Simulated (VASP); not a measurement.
# Ti (Pm-3m) in VASP: single point with PBE

Aim: the single point of Ti with PBE.

Program: VASP 6.6.1. These are calculated values, not measurements. Logs are shortened: lines on timing, memory, paths and dates and some standing lists are left out, and cuts for length are marked.

## Step 1: Starting point

It takes space group Pm-3m (No. 221, cubic). The conventional cell has a = 2.640 Å, b = 2.640 Å, c = 2.640 Å, α = 90.00°, β = 90.00°, γ = 90.00°. Ti (site symmetry m-3m) has 6 Ti at 2.64 Å as nearest neighbours.

This isn't the form of Ti at room conditions, which is hcp.

## Step 2: Single point, PBE

Contents of INCAR:

```
PREC = Accurate
ENCUT = 520
EDIFF = 1E-6
ISMEAR = -1
SIGMA = 0.05
LREAL = F
LASPH = T
NELM = 100
ALGO = Normal
ISIF = 2
LWAVE = F
LCHARG = T
GGA = PE
LELF = T
LVHAR = T
NBANDS = 12
```

Contents of KPOINTS:

```
Automatic mesh
0
Gamma
  15 15 15
```

Contents of POSCAR:

```
Ti
1.0
    2.6404604551      0.0000000000      0.0000000000
    0.0000000000      2.6404604551      0.0000000000
    0.0000000000      0.0000000000      2.6404604551
Ti
1
Direct
    0.0000000000      0.0000000000      0.0000000000
```

Potentials or basis: VASP PAW PBE potentials, release 64 (Ti_sv).

On the command line:

```console
$ cat potpaw_PBE.64/Ti_sv/POTCAR > POTCAR
$ mpirun -np 1 vasp_std > vasp.out
```

OUTCAR:

```text
PREC = Accurate
   ENCUT = 520
   EDIFF = 1E-6
   ISMEAR = -1
   LREAL = F
   LASPH = T
   NELM = 100
   ISIF = 2
   GGA = PE

 ion  position               nearest neighbor table
   1  0.000  0.000  0.000-

  LATTYP: Found a simple cubic cell.
 ALAT       =     2.6404604551

  Lattice vectors:

 A1 = (   2.6404604551,   0.0000000000,   0.0000000000)
 A2 = (   0.0000000000,   2.6404604551,   0.0000000000)
 A3 = (   0.0000000000,   0.0000000000,   2.6404604551)

Analysis of symmetry for initial positions (statically):
=====================================================================
 Subroutine PRICEL returns:
 Original cell was already a primitive cell.

 Routine SETGRP: Setting up the symmetry group for a
 simple cubic supercell.

 Subroutine GETGRP returns: Found 48 space group operations
 (whereof 48 operations were pure point group operations)
 out of a pool of 48 trial point group operations.

The static configuration has the point symmetry O_h .

Analysis of symmetry for dynamics (positions and initial velocities):
=====================================================================
 Subroutine PRICEL returns:
 Original cell was already a primitive cell.

 Routine SETGRP: Setting up the symmetry group for a
 simple cubic supercell.

 Subroutine GETGRP returns: Found 48 space group operations
 (whereof 48 operations were pure point group operations)
 out of a pool of 48 trial point group operations.

The dynamic configuration has the point symmetry O_h .

 Subroutine INISYM returns: Found 48 space group operations
 (whereof 48 operations are pure point group operations),
 and found     1 'primitive' translations

----------------------------------------------------------------------------------------

                                     Primitive cell

  volume of cell :      18.4094

  direct lattice vectors                    reciprocal lattice vectors
     2.640460455  0.000000000  0.000000000     0.378721824  0.000000000  0.000000000
     0.000000000  2.640460455  0.000000000     0.000000000  0.378721824  0.000000000
     0.000000000  0.000000000  2.640460455     0.000000000  0.000000000  0.378721824

  length of vectors
     2.640460455  2.640460455  2.640460455     0.378721824  0.378721824  0.378721824

[... 70 lines left out ...]
   ISTART =      0    job   : 0-new  1-cont  2-samecut
   ICHARG =      2    charge: 1-file 2-atom 10-const
   ISPIN  =      1    spin polarized calculation?
   LNONCOLLINEAR =      F non collinear calculations
   LSORBIT =      F    spin-orbit coupling
   LASPH  =      T    aspherical Exc in radial PAW
   ENCUT  =  520.0 eV  38.22 Ry    6.18 a.u.   4.91  4.91  4.91*2*pi/ulx,y,z
   NELM   =    100;   NELMIN=  2; NELMDL= -5     # of ELM steps
   EDIFF  = 0.1E-05   stopping-criterion for ELM
[... 8 lines left out ...]
   TEBEG  =    0.0;   TEEND  =   0.0 temperature during run
   PSTRESS=    0.0 pullay stress
   NELECT =      12.0000    total number of electrons
   NUPDOWN=      -1.0000    fix difference up-down
   EMIN   =  10.00;   EMAX   =-10.00  energy-range for DOS
   EFERMI =   0.00;   METHOD = LEGACY
   ISMEAR =    -1;   SIGMA  =   0.05  broadening in eV -4-tet -1-fermi 0-gaus
   EFERMI_NEDOS =   21; number of points for ismear=-14 and -15
   IALGO  =     38    algorithm
   IMIX   =      4    mixing-type and parameters
     AMIX     =   0.40;   BMIX     =  1.00
     AMIX_MAG =   1.60;   BMIX_MAG =  1.00
  volume/ion in A,a.u.               =      18.41       124.23
  Fermi-wavevector in a.u.,A,eV,Ry     =   1.419457  2.682385 27.413810  2.014858
  Thomas-Fermi vector in A             =   2.540476
   LORBIT       =      0    0 simple, 1 ext, 2 COOP (PROOUT), +10 PAW based schemes
   GGA     = PE    functional components
   LHFCALC =     F    Hartree Fock is set to
   AEXX    =    0.0000 exact exchange contribution
   IVDW    =     0    specifies the selected vdW correction
   LEPSILON=     F    determine dielectric tensor
   LRPA    =     F    only Hartree local field effects (RPA)
 non-spin polarized calculation
  energy-cutoff  :      520.00
  volume of cell :       18.41
 maximum number of plane-waves:       509
 NGX is ok and might be reduce to    20
   NGX =  9   NGY =  9   NGZ =  9

 number of electron      11.9999993 magnetization

 Free energy of the ion-electron system (eV)
  ---------------------------------------------------
  ext. energy  EPLUGINS =         0.00000000
  ---------------------------------------------------
  free energy    TOTEN  =        -7.00787461 eV

  energy without entropy =       -6.98694030  energy(sigma->0) =       -6.99740746

 E-fermi :   7.5161     XC(G=0): -11.1195

 val. band max:        7.5140338794   @ k =   0.3333   0.0000   0.0000
 cond. band min:       7.5184193316   @ k =   0.3333   0.0667   0.0000
 fundamental gap:      0.0043854522
 Fermi energy:         7.5160601054

 k-point     1 :       0.0000    0.0000    0.0000
  band No.  band energies     occupation
      1     -49.0353      2.00000
      2     -24.8241      2.00000
      3     -24.8241      2.00000
      4     -24.8241      2.00000
      5       1.8246      2.00000
      6       6.2530      2.00000
      7       6.2530      2.00000
      8      11.4369      0.00000
      9      11.4369      0.00000
     10      11.4369      0.00000
     11      23.2093      0.00000
     12      23.2093      0.00000
[... 331 lines left out ...]
 k-point    24 :       0.3333    0.2000    0.0000
  band No.  band energies     occupation
      1     -48.9016      2.00000
      2     -25.4359      2.00000
      3     -25.0577      2.00000
      4     -24.7415      2.00000
      5       4.8881      2.00000
      6       7.0131      1.99991
      7       7.9881      0.00016
      8       9.8186      0.00000
      9      10.1085      0.00000
     10      10.9359      0.00000
     11      16.5319      0.00000
     12      21.3955      0.00000

 [... further k-points ...]
[... 5 lines left out ...]
  --------------------------------------------------------------------------------------
  -------------------------------------------------------------------------------------
  Total       -0.0117659     -0.0117659     -0.0117659     -0.0000000     -0.0000000     -0.0000000
  in kB       -1.0239932     -1.0239932     -1.0239932     -0.0000000     -0.0000000     -0.0000000
  external PRESSURE =      -1.0239932 kB  Pullay stress =       0.0000000 kB

 VOLUME and BASIS-vectors are now :
 -----------------------------------------------------------------------------
  energy-cutoff  :      520.00
  volume of cell :       18.41
      direct lattice vectors                 reciprocal lattice vectors
     2.640460455  0.000000000  0.000000000     0.378721824  0.000000000  0.000000000
     0.000000000  2.640460455  0.000000000     0.000000000  0.378721824  0.000000000
     0.000000000  0.000000000  2.640460455     0.000000000  0.000000000  0.378721824

 POSITION                                       TOTAL-FORCE (eV/Angst)
 -----------------------------------------------------------------------------------
      0.00000      0.00000      0.00000         0.000000      0.000000      0.000000
 -----------------------------------------------------------------------------------
    total drift:                               -0.000000      0.000000      0.000000

  FREE ENERGIE OF THE ION-ELECTRON SYSTEM (eV)
  ---------------------------------------------------
  free  energy   TOTEN  =        -7.0078746105 eV

  energy  without entropy=       -6.9869403032  energy(sigma->0) =       -6.99740746
```

Run time: 14 s. Hardware: 1 thread of Intel Xeon Platinum 8488C (Sapphire Rapids), shared host; peak memory 0.13 GiB.

What came out:

- Free energy: -7.0079 eV
- Pressure: -0.1 GPa
- Band gap on the k mesh: none (metal or under the smearing width)

Levels at points of the mesh, in eV from the Fermi level:
```
           k point  band 3  band 4  band 5  band 6  band 7  band 8  band 9  band 10
(0.00, 0.00, 0.00)  -32.34  -32.34   -5.69   -1.26   -1.26    3.92    3.92     3.92
```
